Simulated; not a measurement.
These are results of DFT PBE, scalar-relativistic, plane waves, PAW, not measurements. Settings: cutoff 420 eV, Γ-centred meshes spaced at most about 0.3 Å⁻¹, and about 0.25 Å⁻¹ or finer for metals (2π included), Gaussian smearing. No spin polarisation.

All energies are static (0 K, no zero-point motion).

Question: Order these relaxed structures of Ga5As3N2 by energy, lowest first, with the energy over the lowest of them.
A.

```
Ga As N
1.0
    -1.77982    1.77982   13.27194
     1.77982   -1.77982   13.27194
     1.77982    1.77982  -13.27194
Ga As N
5 3 2
Cartesian
  0.0000 0.0000 13.2719
  0.0000 0.0000 24.0876
  0.0000 0.0000 9.0597
  0.0000 0.0000 17.4842
  0.0000 0.0000 2.4563
  0.0000 0.0000 0.0000
  0.0000 0.0000 21.4880
  0.0000 0.0000 5.0558
  0.0000 0.0000 15.5324
  0.0000 0.0000 11.0115
```

B.

```
Ga As N
1.0
     4.75166   -2.53541    0.00000
     4.75166    2.53541    0.00000
    -4.54237    0.00000    7.26123
Ga As N
5 3 2
Direct
  0.50000 0.50000 0.50000
  0.38929 0.38929 0.79736
  0.15239 0.15239 0.98754
  0.84761 0.84761 0.01246
  0.61071 0.61071 0.20264
  0.13830 0.13830 0.29426
  0.00000 0.00000 0.50000
  0.86170 0.86170 0.70574
  0.63832 0.63832 0.98966
  0.36168 0.36168 0.01034
```

C.

```
Ga As N
1.0
    -1.87661    1.87661   12.87507
     1.87661   -1.87661   12.87507
     1.87661    1.87661  -12.87507
Ga As N
5 3 2
Cartesian
  0.0000 0.0000 20.8394
  0.0000 0.0000 11.0064
  0.0000 0.0000 0.0000
  0.0000 0.0000 14.7437
  0.0000 0.0000 4.9108
  1.8766 0.0000 9.4770
  1.8766 0.0000 3.3981
  0.0000 1.8766 6.4375
  0.0000 1.8766 11.9917
  0.0000 1.8766 0.8834
```

Answer: C (0 meV/atom), B (263 meV/atom), A (430 meV/atom). Forms: C I-4m2; B C2/m; A I4/mmm. All come from invented guesses.

Weakly bound directions are ill-defined at this level, which has no dispersion term (I4/mmm), and this can change margins and order among such cells. Cells relaxed within their symmetry can be saddle points. Some types were kept out of the candidates beforehand, so the set may lack a known form.
